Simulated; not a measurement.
**Stability checks on a candidate for MoW**

The cell was found from a structure generator's guess, not taken from experiment.

The calculation used DFT PBE, scalar-relativistic, plane waves, PAW. The final run on the 4-atom cell used 420 eV, a Γ-centred 12×12×12 mesh, 0.10 eV smearing and no spin polarisation.

```
Mo W
1.0
     0.00000    3.17238    3.17238
     3.17238    0.00000    3.17238
     3.17238    3.17238    0.00000
Mo W
2 2
Direct
  0.25000 0.25000 0.25000
  0.00000 0.00000 0.00000
  0.75000 0.75000 0.75000
  0.50000 0.50000 0.50000
```

Formation energies are uncorrected and refer to the elements' standard structures at the same level.

Problem. These tests were run: energy against the elements; phonons on a 2×2×2 q mesh; elastic tensor. What do they show?

Solution.

```
                       test                         result
energy against the elements                   0.00 eV/atom
  phonons on a 2×2×2 q mesh  no imaginary mode on the mesh
             elastic tensor       least eigenvalue 119 GPa
```

It fails none of these tests outright. Other phases of the system weren't compared here, so this isn't yet thermodynamic stability. Undecided within the accuracy: energy against the elements.

For metals, differences of a few meV/atom aren't resolved. These runs have no spin–orbit coupling, which can matter for W. The run for the phonons used a 12×12×12 k mesh and Fermi–Dirac smearing of 0.15 eV. The run for the elastic tensor used a 12×12×12 k mesh and Fermi–Dirac smearing of 0.15 eV.

Wall time of the runs, where recorded: PBE single point (2 runs, 4 atoms), 8.2 to 24 s each; PBE cell relaxation (2 runs, 4 atoms), 47 to 96 s each; PBE elastic-constant run (4 atoms), 9.2 min; PBE phonon run, 33 min. They ran on one thread of Intel Xeon at 2.5 GHz (Skylake/Cascade Lake). Each time covers all that its run computed. The hosts were shared, and the program was a development build.
